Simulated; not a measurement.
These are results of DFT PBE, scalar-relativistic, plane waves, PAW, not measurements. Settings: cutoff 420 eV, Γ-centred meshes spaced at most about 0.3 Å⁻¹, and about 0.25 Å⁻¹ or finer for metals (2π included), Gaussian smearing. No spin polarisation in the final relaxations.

Temperature and zero-point effects are left out.

Two forms of Al2H3 were relaxed alike.

1.

```cif
data_structure
_symmetry_space_group_name_H-M 'R32:H'
_symmetry_Int_Tables_number 155
_cell_length_a 5.1265
_cell_length_b 5.1265
_cell_length_c 5.8827
_cell_angle_alpha 90.000
_cell_angle_beta 90.000
_cell_angle_gamma 120.000
_cell_volume 133.89
loop_
_atom_site_label
_atom_site_type_symbol
_atom_site_symmetry_multiplicity
_atom_site_Wyckoff_symbol
_atom_site_fract_x
_atom_site_fract_y
_atom_site_fract_z
_atom_site_occupancy
Al1 Al 6 c 0.00000 0.00000 0.25185 1
H1 H 9 e 0.00000 0.72487 0.50000 1
```

2.

```cif
data_structure
_symmetry_space_group_name_H-M 'P-3m1'
_symmetry_Int_Tables_number 164
_cell_length_a 3.2178
_cell_length_b 3.2178
_cell_length_c 4.9377
_cell_angle_alpha 90.000
_cell_angle_beta 90.000
_cell_angle_gamma 120.000
_cell_volume 44.28
loop_
_atom_site_label
_atom_site_type_symbol
_atom_site_symmetry_multiplicity
_atom_site_Wyckoff_symbol
_atom_site_fract_x
_atom_site_fract_y
_atom_site_fract_z
_atom_site_occupancy
Al1 Al 2 d 0.33333 0.66667 0.22959 1
H1 H 1 a 0.00000 0.00000 0.00000 1
H2 H 2 d 0.33333 0.66667 0.63513 1
```

Task: Which would you expect to be lower, and how large is the difference?

Result: Cell 1 is lower, by 27 meV/atom. Cell 1 has space group R32 (No. 155), 8.9 Å³/atom and no gap on its mesh; cell 2 has the La2O3 (A sesquioxide) type, space group P-3m1 (No. 164), 8.9 Å³/atom and no gap. Counting H atoms around Al (those within 1.25 times the shortest such distance or 1.15 times the sum of covalent radii), cell 1 has Al 6 and cell 2 has Al 7. Even the lower one lies +0.39 eV/atom against the reference forms of the elements (uncorrected), so neither is stable at this level. Both come from invented guesses. A third cell relaxed alike, in Cm, lies 218 meV/atom below the lower of the two; the P-3m1 cell fell into it when its atoms were moved at random.

With hydrogen, zero-point motion can shift such differences by 10 meV/atom or more. A magnetic state wasn't ruled out in cells without spin, among them R32, P-3m1. Cells relaxed within their symmetry can be saddle points; a later kick test found a lower structure for Al2H3 P-3m1.

Cost: 3 of the runs behind this (PBE cell relaxation; inputs of 5 to 10 atoms) needed 14 s to 5 min of wall time each, on one thread of Intel Xeon 6975P-C (Granite Rapids). Launch command: `dft run input.yaml --threads 1 --pin off --max-ram 2560MiB --backend cpu --events-out ev --progress --plain --runs-dir out`. The hosts were shared, and the program was a development build.
